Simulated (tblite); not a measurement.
Sr3SnO: GFN2-xTB, run from Python

These are simulated results from tblite 0.8.0, not measurements. The cell was built from a prototype and was relaxed with r2SCAN in plane waves (unnamed code). It may be hypothetical. All runs are without spin polarisation.

Space group Pm-3m (No. 221), cubic; conventional cell a = 5.147 Å, 27.27 Å³ an atom. Sn is surrounded by 12 Sr at 3.64 Å; O is surrounded by 6 Sr at 2.57 Å; Sr is surrounded by 2 O at 2.57 Å and 4 Sn at 3.64 Å.

tblite solves periodic systems at the zone centre alone, so the script builds a cluster of 2×2×2 conventional cells (40 atoms), which folds in a coarse mesh of k points.

Input script:

```python
import json
from ase import Atoms
from ase.build import make_supercell
from ase.units import Bohr, GPa, Hartree
from tblite.interface import Calculator

atoms = Atoms(['Sn', 'O', 'Sr', 'Sr', 'Sr'],
              cell=[[5.147016, 0.0, -0.0], [0.0, 5.147016, -0.0], [-0.0, -0.0, 5.147016]],
              scaled_positions=[[-0.0, 0.0, -0.0], [0.5, 0.5, 0.5], [0.5, 0.5, -0.0], [0.5, -0.0, 0.5], [0.0, 0.5, 0.5]],
              pbc=True)
cluster = make_supercell(atoms, [[2, 0, 0], [0, 2, 0], [0, 0, 2]])
calc = Calculator('GFN2-xTB', cluster.numbers, cluster.positions / Bohr, lattice=cluster.cell[:] / Bohr, periodic=cluster.pbc)
calc.set('temperature', 0.02 / Hartree)
calc.set('max-iter', 150)
res = calc.singlepoint()
levels = res.get('orbital-energies') * Hartree
nv = round(res.get('orbital-occupations').sum() / 2)
cells = len(cluster) // len(atoms)
out = {'energy_per_cell': res.get('energy') * Hartree / cells, 'homo': levels[nv - 1], 'lumo': levels[nv],
       'stress': (-res.get('virial') * Hartree / cluster.get_volume() / GPa).tolist(), 'charges': res.get('charges')[:len(atoms)].tolist(), 'electrons': 2 * nv / cells}
json.dump(out, open('results.json', 'w'))
for key, value in out.items():
    print(key, value)
```

Command: `python run.py`. It took 7 s on 1 thread of Arm Neoverse V1, on a shared host, peak memory 0.1 GiB.

Output:

```
------------------------------------------------------------
  cycle        total energy    energy error   density error
------------------------------------------------------------
      1     -50.79288602915  -5.0884275E+01   6.4506160E-01
      2      14.20703696174   6.4999923E+01   5.9575234E-01
      3      312.4680297729   2.9826099E+02   1.4013000E+00
      4     -61.12975958081  -3.7359779E+02   5.4362540E-01
      5     -61.19371487100  -6.3955290E-02   5.3295013E-01
      6     -53.05381411947   8.1399008E+00   3.0067921E-01
      7     -1.787801494212   5.1266013E+01   1.1051630E+00
      8      3.536483515283   5.3242850E+00   1.1413559E+00
      9      2.964026856889  -5.7245666E-01   1.1240772E+00
     10      8.513042673084   5.5490158E+00   1.1794809E+00
     11      11.73460069878   3.2215580E+00   1.2050459E+00
     12     -13.08518156981  -2.4819782E+01   1.0143731E+00
     13     0.8682258256397   1.3953407E+01   1.0751768E+00
     14     0.4839306520712  -3.8429517E-01   1.1210409E+00
     15    -0.6050486520601  -1.0889793E+00   1.0881580E+00
     16      1.220196495867   1.8252451E+00   1.0840117E+00
     17      22.28775378890   2.1067557E+01   1.2528552E+00
     18      17.61060088033  -4.6771529E+00   1.2138547E+00
     19     -2.397406620188  -2.0008008E+01   1.0126026E+00
     20     -30.07129070186  -2.7673884E+01   1.0166916E+00
     21     -57.92819541833  -2.7856905E+01   4.2300484E-01
     22     -60.83462803149  -2.9064326E+00   2.7178413E-01
     23     -60.38879062006   4.4583741E-01   3.5543173E-01
     24     -61.73894139960  -1.3501508E+00   1.9095140E-01
     25     -61.94716880206  -2.0822740E-01   1.7250388E-01
     26     -61.90540690457   4.1761897E-02   1.6249201E-01
     27     -61.91295864679  -7.5517422E-03   1.6059954E-01
     28     -62.12149527633  -2.0853663E-01   1.3839668E-01
     29     -62.15883777760  -3.7342501E-02   1.4826204E-01
     30     -62.12646211138   3.2375666E-02   1.4021222E-01
     31     -62.12301483220   3.4472792E-03   1.3761945E-01
     32     -62.08784557305   3.5169259E-02   1.4092454E-01
     33     -62.06107171401   2.6773859E-02   1.3967546E-01
     34     -61.89778560646   1.6328611E-01   1.3410027E-01
     35     -62.05949099005  -1.6170538E-01   9.1172194E-02
     36     -62.17790582774  -1.1841484E-01   1.0734127E-01
     37     -62.17085714604   7.0486817E-03   1.0106210E-01
     38     -62.17439457352  -3.5374275E-03   9.9665299E-02
     39     -62.18181658374  -7.4220102E-03   1.0460593E-01
     40     -62.19774325213  -1.5926668E-02   9.9051440E-02
     41     -61.68205586536   5.1568739E-01   1.8282175E-01
     42     -62.21539626801  -5.3334040E-01   1.0279204E-01
     43     -61.57482821545   6.4056805E-01   2.1368920E-01
     44     -62.19878187106  -6.2395366E-01   5.0048879E-02
     45     -62.24484934517  -4.6067474E-02   9.5666348E-02
     46     -62.27207692350  -2.7227578E-02   6.0510609E-02
     47     -62.23950746871   3.2569455E-02   4.4099031E-02
     48     -62.25429316956  -1.4785701E-02   5.2466000E-02
     49     -62.25966966131  -5.3764918E-03   6.2148604E-02
     50     -62.26223721408  -2.5675528E-03   7.6019211E-02
[... 5 lines left out ...]
     56     -62.26574091418  -2.5490548E-03   6.9187792E-02
     57     -62.26392964984   1.8112643E-03   6.5949249E-02
     58     -62.26373777822   1.9187162E-04   6.5544247E-02
     59     -62.26086194017   2.8758381E-03   5.9561890E-02
     60     -62.27008786222  -9.2259221E-03   6.2684031E-02
     61     -62.26804918798   2.0386742E-03   6.3558866E-02
     62     -62.27148883278  -3.4396448E-03   6.4254039E-02
     63     -62.27048807486   1.0007579E-03   6.5116390E-02
     64     -62.27277410332  -2.2860285E-03   7.0380229E-02
     65     -62.27255032832   2.2377500E-04   7.1689840E-02
     66     -62.27220172978   3.4859854E-04   7.1514034E-02
     67     -62.27266557185  -4.6384207E-04   7.1171047E-02
     68     -62.27133192331   1.3336485E-03   7.1483066E-02
     69     -62.27236659110  -1.0346678E-03   7.2398087E-02
     70     -62.27530529170  -2.9387006E-03   7.3401220E-02
     71     -62.27545693712  -1.5164542E-04   7.3529711E-02
     72     -62.27474545038   7.1148674E-04   7.4169276E-02
     73     -62.27330494853   1.4405019E-03   7.4116909E-02
     74     -62.27160452101   1.7004275E-03   7.4462492E-02
     75     -62.27564014228  -4.0356213E-03   6.5370983E-02
     76     -62.27583380022  -1.9365794E-04   6.5365363E-02
     77     -62.27589178305  -5.7982837E-05   6.4906260E-02
     78     -62.27771650771  -1.8247247E-03   6.3031356E-02
     79     -62.27930546263  -1.5889549E-03   6.1712458E-02
     80     -62.28316542051  -3.8599579E-03   6.1545235E-02
     81     -62.28683688921  -3.6714687E-03   5.3568997E-02
     82     -62.28782723143  -9.9034222E-04   4.2526548E-02
     83     -62.28801327469  -1.8604326E-04   4.2961692E-02
     84     -62.28896517437  -9.5189968E-04   3.8398893E-02
     85     -62.28965300431  -6.8782994E-04   3.3639493E-02
     86     -62.28848172398   1.1712803E-03   3.0543333E-02
     87     -62.28644594981   2.0357742E-03   2.9713261E-02
     88     -62.28797007357  -1.5241238E-03   2.9674089E-02
     89     -62.28802036310  -5.0289526E-05   2.9613805E-02
     90     -62.28809793302  -7.7569917E-05   3.3620709E-02
     91     -62.28904733980  -9.4940679E-04   3.4168839E-02
     92     -62.28991358145  -8.6624165E-04   4.1180188E-02
     93     -62.28828351361   1.6300678E-03   4.1252835E-02
     94     -62.28690345465   1.3800590E-03   3.7778982E-02
     95     -62.28714557676  -2.4212212E-04   3.7691707E-02
     96     -62.28580397030   1.3416065E-03   4.1359460E-02
     97     -62.28234623926   3.4577310E-03   3.7786158E-02
     98     -62.27638904908   5.9571902E-03   3.1475915E-02
     99     -62.28361997899  -7.2309299E-03   3.4535955E-02
    100     -62.28194580973   1.6741693E-03   3.4210506E-02
    101     -62.28741773208  -5.4719224E-03   3.5716852E-02
    102     -62.28920797807  -1.7902460E-03   3.6222369E-02
    103     -62.28882591197   3.8206610E-04   3.5972879E-02
    104     -62.28919753997  -3.7162800E-04   3.4546194E-02
    105     -62.29151592994  -2.3183900E-03   3.6848975E-02
    106     -62.29157221433  -5.6284395E-05   3.6982524E-02
    107     -62.29275818419  -1.1859699E-03   3.8550758E-02
    108     -62.29639446852  -3.6362843E-03   4.1833123E-02
    109     -62.29759803076  -1.2035622E-03   4.0695853E-02
    110     -62.29755812073   3.9910022E-05   4.0641950E-02
    111     -62.29811727084  -5.5915011E-04   4.0508982E-02
    112     -62.29836044152  -2.4317068E-04   4.0700372E-02
    113     -62.29841684954  -5.6408022E-05   4.0781531E-02
    114     -62.29804556706   3.7128248E-04   4.0827126E-02
    115     -62.29823353892  -1.8797185E-04   4.0868555E-02
    116     -62.29791703239   3.1650652E-04   4.0913353E-02
    117     -62.29775597202   1.6106037E-04   4.0933762E-02
    118     -62.29903832308  -1.2823511E-03   4.0645161E-02
    119     -62.30004335349  -1.0050304E-03   4.1123915E-02
    120     -62.30106684566  -1.0234922E-03   4.1341017E-02
    121     -62.30210320095  -1.0363553E-03   4.1485903E-02
    122     -62.30205356883   4.9632119E-05   4.1505193E-02
    123     -62.30311683382  -1.0632650E-03   4.2444796E-02
    124     -62.30518502907  -2.0681952E-03   4.2133075E-02
    125     -62.30518311056   1.9185139E-06   3.9984470E-02
    126     -62.30523978492  -5.6674359E-05   4.0091775E-02
    127     -62.30495220644   2.8757848E-04   3.4611459E-02
    128     -62.30558795035  -6.3574392E-04   2.4329289E-02
    129     -62.30525347893   3.3447143E-04   1.9846311E-02
    130     -62.30471809134   5.3538759E-04   1.9634683E-02
    131     -62.30257755733   2.1405340E-03   1.6460795E-02
    132     -62.30418371394  -1.6061566E-03   1.6453679E-02
    133     -62.30272878692   1.4549270E-03   1.6582959E-02
    134     -62.30244581804   2.8296888E-04   1.6894868E-02
    135     -62.30001184538   2.4339727E-03   1.7778433E-02
    136     -62.30020812780  -1.9628242E-04   1.7864108E-02
    137     -62.29936679089   8.4133691E-04   1.8228420E-02
    138     -62.30118097605  -1.8141852E-03   1.7323226E-02
    139     -62.30010344311   1.0775329E-03   1.8133874E-02
    140     -62.30019572772  -9.2284609E-05   1.8460494E-02
    141     -62.30688981752  -6.6940898E-03   1.3979383E-02
    142     -62.30740523984  -5.1542231E-04   1.3784894E-02
    143     -62.30579931197   1.6059279E-03   1.4672129E-02
    144     -62.31167738655  -5.8780746E-03   1.2423571E-02
    145     -62.31139817695   2.7920960E-04   1.2068087E-02
    146     -62.31144099485  -4.2817901E-05   1.1582040E-02
    147     -62.31064042954   8.0056531E-04   1.2915714E-02
    148     -62.31037194113   2.6848841E-04   1.3158820E-02
    149     -62.31149385162  -1.1219105E-03   1.2525127E-02
    150     -62.31160493731  -1.1108569E-04   1.2279649E-02
------------------------------------------------------------

 total:                                   6.317 sec
tblite.exceptions.TBLiteRuntimeError: SCF not converged in 150 cycles
```

The self-consistent cycle didn't converge within its limit, so this run gives no property of the crystal.

xTB was fitted mostly to molecules, and a small cluster samples few k points, so gaps, pressures and kinks along a curve can be far from a solid's.

Spin-orbit coupling is left out, which matters wherever the heavy atoms make up the band edges.
